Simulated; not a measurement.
input.yaml

```yaml
crystal:
  lattice:
    - [-1.8294968772, 1.8294968772, 1.8294968772]
    - [1.8294968772, -1.8294968772, 1.8294968772]
    - [1.8294968772, 1.8294968772, -1.8294968772]
  atoms:
    - { symbol: Cd, position: [0.0, 0.0, 0.0] }
hamiltonian:
  xc: revpbe
  pseudopotentials:
    kind: paw
    paw:
      Cd: "pseudopotentials/Cd.paw"
basis:
  ecutwfc: 420
  fft_grid_basis: typed
kpoints:
  mp_grid: { grid: [14, 14, 14], shift: [0, 0, 0] }
magnetization:
  spin_polarized: false
scf:
  occupations: { method: fermi_dirac, width: 0.1 }
  lower_state_search: "off"
output:
  stress: true
  write_density: true
  write_potential: true
  elf: true
  volumetric_format: npy
```

Terminal output

```
Engine: dft, aarch64-unknown-linux-gnu
Pseudopotentials: kind: paw
Pseudopotential: Cd, paw, valence charge 20, recommended cutoff 420 eV (normal) 
Functional definition: revPBE
  parameter kappa = 1.245
  parameter beta = 0.06672455060314922
  exchange = pbe_x(kappa = kappa, mu = beta*pi^2/3)
  correlation = pbe_c(beta = beta)
Crystal: 1 atoms, lattice volume = 24.494 Å³
Basis set: ecut = 420 eV, 459 PW (Γ)
Bands: 14, of which v1, the nominal top of the filled ones, is band 10 counted from 1 (9 counted from 0)
Symmetry: 48 space group operations
Space group: Im-3m (ITA 229), of the structure as read, at distance tolerance 2.9e-5 Å
k-points: 104 of 2744
Non-local potential: Cd, projectors of the file, l = 0: 3, l = 1: 2, l = 2: 2, l = 3: 1
PAW form: soft (Blöchl's): semilocal exchange-correlation on the pseudo side does not see the compensation charge
PAW frozen core: Cd, regenerated for the run's functional, and the local potential with it (the file was generated under x = pbe(κ = 0.804, μ = 0.2195149727645171), c = pbe(β = 0.06672455060314922))
PAW one-centre angular grid: Cd, 590 points (default); XC on 64 Gauss nodes
Initial density: superposition of atomic densities (neutral atoms: chi_scale 0, normalization atom), corrected by the library's trained network
Initial wavefunctions: pseudopotential atomic-orbital guess
Functional: x = revpbe(κ = 1.245, μ = 0.2195149727645171), c = pbe(β = 0.06672455060314922)
SCF iter   1: F=—  HF=-8260.271391 eV  |F-HF|=—  |Δ(HF+E_count)|=         —  Δρ=2.97e-3  dr2=1.89e-3  ethr=1.77e-3  ⟨swp⟩=5.2  Hψ=7346  notcnv=0
SCF iter   2: F=—  HF=-8260.270951 eV  |F-HF|=—  |Δ(HF+E_count)|=   4.40e-4  Δρ=9.70e-4  dr2=2.35e-4  ethr=9.44e-6  ⟨swp⟩=2.2  Hψ=3029  notcnv=0
SCF iter   3: F=—  HF=-8260.270901 eV  |F-HF|=—  |Δ(HF+E_count)|=   5.01e-5  Δρ=3.37e-4  dr2=1.83e-5  ethr=1.18e-6  ⟨swp⟩=2.3  Hψ=2054  notcnv=0
SCF iter   4: F=—  HF=-8260.270914 eV  |F-HF|=—  |Δ(HF+E_count)|=   1.26e-5  Δρ=5.12e-5  dr2=3.23e-7  ethr=9.17e-8  ⟨swp⟩=2.5  Hψ=2180  notcnv=0
iter 5 did not close the SCF: its close was put off for the readings that it lacked (scf_convergence_deferred on its scf_iter line)
SCF iter   5: F=-8260.270914 eV  HF=-8260.270914 eV  |F-HF|=1.18e-8  |Δ(HF+E_count)|=   2.59e-7  Δρ=7.74e-6  dr2=8.22e-9  ethr=1.62e-9  ⟨swp⟩=2.6  Hψ=2385  notcnv=0
SCF iter   6: F=-8260.270914 eV  HF=-8260.270914 eV  |F-HF|=2.73e-10  |Δ(HF+E_count)|=   1.32e-8  Δρ=1.70e-6  dr2=4.88e-10  ethr=4.11e-11  ⟨swp⟩=4.0  Hψ=6703  notcnv=0
SCF 1 converged in 6 iterations: F = -8260.270914 eV  dr2 = 4.88e-10
SCF converged after 6 iterations
Free energy (F): -8260.270914 eV
Harris-Foulkes:  -8260.270914 eV  (|F-HF|=2.73e-10)
Internal energy: -8260.256484 eV  (E = F + TS)
E sigma→0 (E₀):  -8260.263699 eV
Entropy (-TS):   -0.014430 eV (-14.430 meV/atom)
Fermi energy:    12.526481 eV
--- Per-component energies (eV) ---
  E_band       = -431.791319
  E_kinetic    = 504.388848
  E_local      = -3125.667006  (includes V_loc(G=0)·N_el)
  E_nonlocal   = 31.468971
  E_hartree    = 1459.189469
  E_xc         = -176.849338
  E_vxc        = -221.420088  (∫ρ·V_xc dr)
  E_paw        = -4088.330852  (= ΣΔE_a)
  E_vpaw       = -538.939728  (= ΣTr[D̂ρ^β])
  E_aug_tail   = 0.000014  (compensation charges beyond the density's cutoff)
  E_ewald      = -2864.376110
  E_core_change = -0.080480  (= ΣΔE_core)
  E_smearing   = -0.014430  (= −TS)
  E_closure    = -0.000000  (closes the sum)
  Σ components = -8260.270914   (vs F -8260.270914, Δ=0.00e0)
--- Stress (GPa, compression-positive) ---
        0.166084      -0.000000      -0.000000
        0.000000       0.166084      -0.000000
       -0.000000      -0.000000       0.166084
  P = ⅓ Tr σ = 0.1661 GPa (1.661 kbar)
--- Band table (eV; the first three rows and the last of 104) ---
  k-point 0: bands = ["-90.2988", "-51.3415", "-51.3415", "-51.3415", "3.5582", "3.5582", "3.5582", "4.0689", "4.0689", "4.5550", "26.9343", "26.9343", "26.9343", "27.3978"]
  k-point 1: bands = ["-90.2988", "-51.3426", "-51.3419", "-51.3415", "3.5454", "3.5632", "3.5967", "4.0551", "4.0692", "4.6835", "25.5387", "26.4788", "26.6862", "26.7769"]
  k-point 2: bands = ["-90.2986", "-51.3456", "-51.3431", "-51.3414", "3.5098", "3.5607", "3.7065", "4.0212", "4.0706", "5.0826", "22.9152", "25.2978", "25.3634", "26.4295"]
  k-point 103: bands = ["-90.2960", "-51.3591", "-51.3591", "-51.3591", "3.1918", "3.1918", "4.3289", "4.3289", "4.3289", "15.8844", "15.8844", "15.8844", "17.4195", "20.1119"]
```

Run time: the revPBE equation of state behind this took 1.6 s of wall time on 2 threads (processor not recorded). The program was a development build.
